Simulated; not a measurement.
All numbers below come from an electronic-structure code, DFT PBE, scalar-relativistic, plane waves, PAW. Settings: cutoff 420 eV, Γ-centred meshes spaced at most about 0.3 Å⁻¹, and about 0.25 Å⁻¹ or finer for metals (2π included), Gaussian smearing. No spin polarisation.

Formation energies are uncorrected and refer to the elements' standard structures at the same level.

These are static total energies at zero pressure. Only the structures computed here compete, so a lower one can exist. These runs have no spin–orbit coupling, which can matter for Te. The reference form of Te is held partly by dispersion forces, which this level lacks.

A search for Ti₃Te₃Mo₂ gave 5 distinct relaxed structures. Coordination counts Te atoms around Mo and Ti (those within 1.25 times the shortest such distance or 1.15 times the sum of covalent radii, 1.27 where that leaves under three; a plus sign parts nearer from farther groups). Cells relaxed within their symmetry can be saddle points.

Problem. What is the best candidate for Ti₃Te₃Mo₂?

Solution. The one with space group P-62m (No. 189), reached from: Ti3In3Rh2 type (P-62m). It has a = 7.469 Å, c = 3.457 Å, 20.9 Å³/atom, no gap on the mesh. Ti is surrounded by 2 Te at 2.79 Å, 4 Mo at 2.80 Å and 4 Te at 3.35 Å; around Te lie 2 Mo at 2.78 Å, 2 Ti at 2.79 Å, 4 Ti at 3.35 Å and 4 Te at 3.44–3.46 Å; around Mo lie 3 Te at 2.78 Å, 6 Ti at 2.80 Å and 2 Mo at 3.46 Å. Its energy over the elements is −0.07 eV/atom. Whether it is stable depends on the other phases of the system, which aren't compared here. An observed structure of this formula, if there is one, may be missing.

```
Ti Te Mo
1.0
     7.46860    0.00000    0.00000
    -3.73430    6.46800    0.00000
     0.00000    0.00000    3.45747
Ti Te Mo
3 3 2
Direct
  0.44048 0.00000 0.50000
  0.55952 0.55952 0.50000
  0.00000 0.44048 0.50000
  0.73407 0.00000 0.00000
  0.26593 0.26593 0.00000
  0.00000 0.73407 0.00000
  0.33333 0.66667 0.00000
  0.66667 0.33333 0.00000
```

Problem. How much higher is the Pmmm structure with 18.4 Å³/atom and coordination Ti 6, Mo 6 (reached from: Tb2In3Sn3 type (Pmmm))?

Solution. 110 meV/atom. It has no gap on its mesh.

Problem. How much higher is the R32 structure with 18.9 Å³/atom and coordination Ti 2+2+2, Mo 6 (reached from: Cr3Si2Mo3 type (R32))?

Solution. 85 meV/atom. It has no gap on its mesh.
